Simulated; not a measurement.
# YbB6: what a change of crystal.symmetry does

Level of theory: PBEsol, no spin polarisation, scalar-relativistic; plane waves to 420 eV (PAW set soft_2), k-mesh 4×4×4 shifted by half a step. These are the settings of the reference run.

Cell:

```
cell
1.0
    -4.0970    4.0970    4.0970
     4.0970   -4.0970    4.0970
     4.0970    4.0970   -4.0970
Yb B
4 24
Direct
  0.0000 0.0000 0.0000
  0.5000 0.5000 0.0000
  0.5000 0.0000 0.5000
  0.0000 0.5000 0.5000
  0.5000 0.3501 0.3501
  0.0000 0.8501 0.3501
  0.0000 0.3501 0.8501
  0.5000 0.8501 0.8501
  0.5000 0.6499 0.6499
  0.0000 0.1499 0.6499
  0.0000 0.6499 0.1499
  0.5000 0.1499 0.1499
  0.3501 0.3501 0.5000
  0.8501 0.8501 0.5000
  0.8501 0.3501 0.0000
  0.3501 0.8501 0.0000
  0.6499 0.6499 0.5000
  0.1499 0.1499 0.5000
  0.1499 0.6499 0.0000
  0.6499 0.1499 0.0000
  0.3501 0.5000 0.3501
  0.8501 0.0000 0.3501
  0.8501 0.5000 0.8501
  0.3501 0.0000 0.8501
  0.6499 0.5000 0.6499
  0.1499 0.0000 0.6499
  0.1499 0.5000 0.1499
  0.6499 0.0000 0.1499
```

The reference run of this cell is solved again as a single point with these keys changed:

| key | reference run | changed run |
| --- | --- | --- |
| crystal.symmetry | not typed | {detect: false} |

**Question.** How far do the results move?

**Answer.** 

```
                                    quantity  reference run  changed run
energy, changed less reference (meV an atom)              0          0.0
                              pressure (GPa)            0.0          0.0
                        largest force (eV/Å)           0.01         0.01
                        gap on the mesh (eV)           0.03         0.03
```

The results hardly move, so this setting matters little here, or the typed value is the one that the program takes anyway. It took 9 iterations from the trained starting density.

Caveats: the reference run: 4f shell without a U, which puts 4f levels too near the Fermi level; a single point, atoms not relaxed again.

Timing: 4 timed runs behind this (inputs of 7 to 28 atoms) took 4.1 to 28 s of wall time each, on 8 threads of Arm Neoverse N1. For example: PBEsol single point (28 atoms), 4.1 s; PBEsol cell relaxation (2 runs, 7 atoms), 4.7 to 5 s each. Launch command: `dft run input.yaml --threads 8 --pin off --max-ram 14336MiB --backend cpu --events-out ev --progress --plain --runs-dir out`. Each time covers all that its run computed. The hosts were shared with other jobs. The program was a development build.
